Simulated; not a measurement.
Elements on the sites of an ideal bcc lattice, at a guessed lattice constant:

```
CELL_PARAMETERS angstrom
6.59160 0.00000 0.00000
0.00000 6.59160 0.00000
0.00000 0.00000 6.59160
ATOMIC_POSITIONS crystal
Ag 0.00000 0.00000 0.50000
Ag 0.25000 0.25000 0.25000
Ag 0.50000 0.00000 0.50000
Ag 0.00000 0.50000 0.50000
Ag 0.50000 0.50000 0.50000
Ag 0.75000 0.25000 0.75000
Ag 0.25000 0.75000 0.75000
Ag 0.75000 0.75000 0.75000
Au 0.00000 0.00000 0.00000
Au 0.50000 0.00000 0.00000
Au 0.00000 0.50000 0.00000
Au 0.50000 0.50000 0.00000
Au 0.75000 0.25000 0.25000
Au 0.25000 0.75000 0.25000
Au 0.25000 0.25000 0.75000
Au 0.75000 0.75000 0.25000
```

Cell and atoms were relaxed without symmetry on coarser meshes and computed once more. These are results of an electronic-structure code, DFT PBE, scalar-relativistic, plane waves, PAW, not measurements.

Settings: cutoff 420 eV, Γ-centred mesh 5×6×4 on the computed 16-atom cell, Gaussian smearing of 0.10 eV; no spin polarisation.

The relaxation ran on 2×2×2 (shifted) and then 3×3×2 k points with a smearing of 0.1 eV, from sites shaken by 0.02 Å.

Question: What does the relaxation give?

Answer: A volume of 17.92 Å³/atom and no gap on the mesh. It lies 0.04 eV/atom below the elements' standard states (static lattices, no corrections for gases). The atoms leave their sites by 0.01 Å (root mean square) and 0.02 Å at most, and the cell stretches by up to 24.0 % at fixed volume, so the lattice hasn't survived.

```xyz
16
Lattice="5.9204 0.0000 0.0000 0.0000 5.9225 0.0000 0.0000 0.0000 8.1751" Properties=species:S:1:pos:R:3 pbc="T T T"
Ag    5.9105    0.0022    4.0809
Ag    1.4696    1.4822    2.0327
Ag    2.9491    0.0022    4.0809
Ag    5.9105    2.9622    4.0809
Ag    2.9491    2.9622    4.0809
Ag    4.4298    1.4823    6.1164
Ag    1.4697    4.4435    6.1163
Ag    4.4299    4.4435    6.1210
Au    5.9100    0.0017    8.1581
Au    2.9497    0.0017    8.1581
Au    5.9100    2.9628    8.1581
Au    2.9498    2.9628    8.1581
Au    4.4298    1.4823    2.0507
Au    1.4696    4.4435    2.0507
Au    1.4696    1.4822    6.0979
Au    4.4298    4.4435    2.0582
```

The final mesh leaves forces up to 0.06 eV/Å and stresses up to 0.5 GPa: the relaxation ran on a coarser mesh, so the cell's shape, its bonds and its energy belong partly to that mesh.

Spin-orbit coupling is left out, which matters for the bands of heavy elements.

Cost: 2 runs of about 4 core-minutes in all (earlier runs that led there not counted), on AMD EPYC 9R45 (Zen 5) (shared hosts).